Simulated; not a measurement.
Could Si2SnGe exist in this structure?

Plane-wave DFT with scalar-relativistic PAW potentials. The crystal relaxes under PBE to P-4m2 with a = 4.121 Å, c = 5.859 Å, 24.88 Å³/atom. No spin polarisation. The structure is a made-up candidate, not known to be the stable one.

```cif
data_structure
_symmetry_space_group_name_H-M 'P-4m2'
_symmetry_Int_Tables_number 115
_cell_length_a 4.1210
_cell_length_b 4.1210
_cell_length_c 5.8591
_cell_angle_alpha 90.000
_cell_angle_beta 90.000
_cell_angle_gamma 90.000
_cell_volume 99.50
loop_
_atom_site_label
_atom_site_type_symbol
_atom_site_symmetry_multiplicity
_atom_site_Wyckoff_symbol
_atom_site_fract_x
_atom_site_fract_y
_atom_site_fract_z
_atom_site_occupancy
Si1 Si 2 g 0.50000 0.00000 0.76835 1
Sn1 Sn 1 d 0.00000 0.00000 0.50000 1
Ge1 Ge 1 b 0.50000 0.50000 0.00000 1
```

Question: Test it against the elements, against displacements at the zone centre and against strain.

Answer:
- Energy over the elements: 0.122 eV/atom (PBE, standard states in the same functional, gases uncorrected)
- Optical modes at Γ: all 9 real, 80 to 365 cm⁻¹ (PBE, without the LO-TO term)
- Least eigenvalue of the elastic tensor: 33 GPa (PBE)

It fails: it lies above its elements. It is a local minimum against these distortions, so it could at most be metastable.

Time and hardware: 6 timed runs behind this took 1.4 s to 10 min of wall time each (median 23 s), on 1 to 2 threads of virtual AMD Turin (Zen 5), where recorded. Of these: PBE cell relaxation, 40 s on 2 threads; PBE elastic-constant run, 10 min on 2 threads. The times give a sense of scale, and aren't a controlled comparison. Some hosts were shared with other jobs. The program was a development build.
